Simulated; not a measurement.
## Trial structures of BeCd₂Te₃: starts and ends

Theory: DFT PBE, scalar-relativistic, plane waves, PAW. All cells share a 420 eV cutoff and Γ-centred k meshes spaced about 0.3 Å⁻¹ or finer (0.25 for metals, 2π included). No spin polarisation in the final relaxations.

Each guess was relaxed in cell and atoms at zero pressure, within the symmetry of its start. All energies are static (0 K, no zero-point motion). Coordination counts Te atoms around Be and Cd (those within 1.25 times the shortest such distance or 1.15 times the sum of covalent radii; a plus sign parts nearer from farther groups).

```
guess                            made from  start group  V start (Å³/atom)  end group  V end (Å³/atom)  coordination at the end  gap on mesh (eV)  E over the lowest end (meV/atom)
    1  a cell proposed by chemical analogy         Imm2               29.9       Imm2             31.1               Be 4, Cd 4              1.13                                14
    2  a cell proposed by chemical analogy         P3m1               29.9          ?                ?                        ?                 ?                                 ?
    3  a cell proposed by chemical analogy        I-4m2               29.9      I-4m2             31.3               Be 4, Cd 4              1.10                                39
    4  a cell proposed by chemical analogy           Cc               30.0         Cc             31.0               Be 4, Cd 4              1.27                                 6
    5  a cell proposed by chemical analogy       Cmc2_1               29.9     Cmc2_1             30.9               Be 4, Cd 4              1.31                                 0
```

Guess 2 as it starts:

```cif
data_structure
_symmetry_space_group_name_H-M 'P3m1'
_symmetry_Int_Tables_number 156
_cell_length_a 4.3900
_cell_length_b 4.3900
_cell_length_c 10.7600
_cell_angle_alpha 90.000
_cell_angle_beta 90.000
_cell_angle_gamma 120.000
_cell_volume 179.59
loop_
_atom_site_label
_atom_site_type_symbol
_atom_site_symmetry_multiplicity
_atom_site_Wyckoff_symbol
_atom_site_fract_x
_atom_site_fract_y
_atom_site_fract_z
_atom_site_occupancy
Be1 Be 1 a 0.00000 0.00000 0.00000 1
Cd1 Cd 1 b 0.33333 0.66667 0.33330 1
Cd2 Cd 1 c 0.66667 0.33333 0.66670 1
Te1 Te 1 a 0.00000 0.00000 0.25000 1
Te2 Te 1 c 0.66667 0.33333 0.91670 1
Te3 Te 1 b 0.33333 0.66667 0.58330 1
```

**Question.** Predict the end of this guess and its energy over the lowest end.

**Answer.** It ends in Be and Cd ordered on zinc blende sites, space group P3m1 (No. 156), with a = 4.444 Å, c = 11.070 Å, 31.6 Å³/atom and a gap of 1.03 eV. It lies 68 meV/atom over the lowest end, above guess 3 and so the highest of the set. Counting Te atoms around Be and Cd, this end has Be 1+3, Cd 4 and the lowest (guess 5) has Be 4, Cd 4.

```xyz
6
Lattice="4.4442 0.0000 0.0000 -2.2221 3.8488 0.0000 0.0000 0.0000 11.0695" Properties=species:S:1:pos:R:3 pbc="T T T"
Be    0.0000    0.0000    0.0217
Cd    0.0000    2.5659    3.5902
Cd    2.2221    1.2829    7.5647
Te    0.0000    0.0000    2.4490
Te    2.2221    1.2829   10.4038
Te    0.0000    2.5659    6.4118
```

Formation energies are uncorrected and refer to the elements' standard structures at the same level.

**Question.** Is the lowest end bound against the elements?

**Answer.** Yes: its formation energy is −0.409 eV/atom. A negative formation energy is needed for stability but isn't enough: competing phases decide.

These runs have no spin–orbit coupling, which can matter for Te. Kohn–Sham gaps at this level usually fall short of measured ones. The missing spin–orbit coupling can work the other way here. The reference form of Te is held partly by dispersion forces, which this level lacks. With atoms moved at random, Cmc2_1, Cc and Imm2 came back. Without a clear test, and held by symmetry: I-4m2 and P3m1. A lower structure may well exist outside this small set. Some candidate types were left out of the draw beforehand, so a known form may be missing.

Time and hardware: 10 of the runs behind this (PBE cell relaxation; inputs of 6 to 12 atoms) needed 23 s to 4.1 min of wall time each (median 2.2 min), on one thread of Intel Xeon 6975P-C (Granite Rapids). Launch command: `dft run input.yaml --threads 1 --pin off --max-ram 2560MiB --backend cpu --events-out ev --progress --plain --runs-dir out`. The hosts were shared with other jobs. The program was a development build.
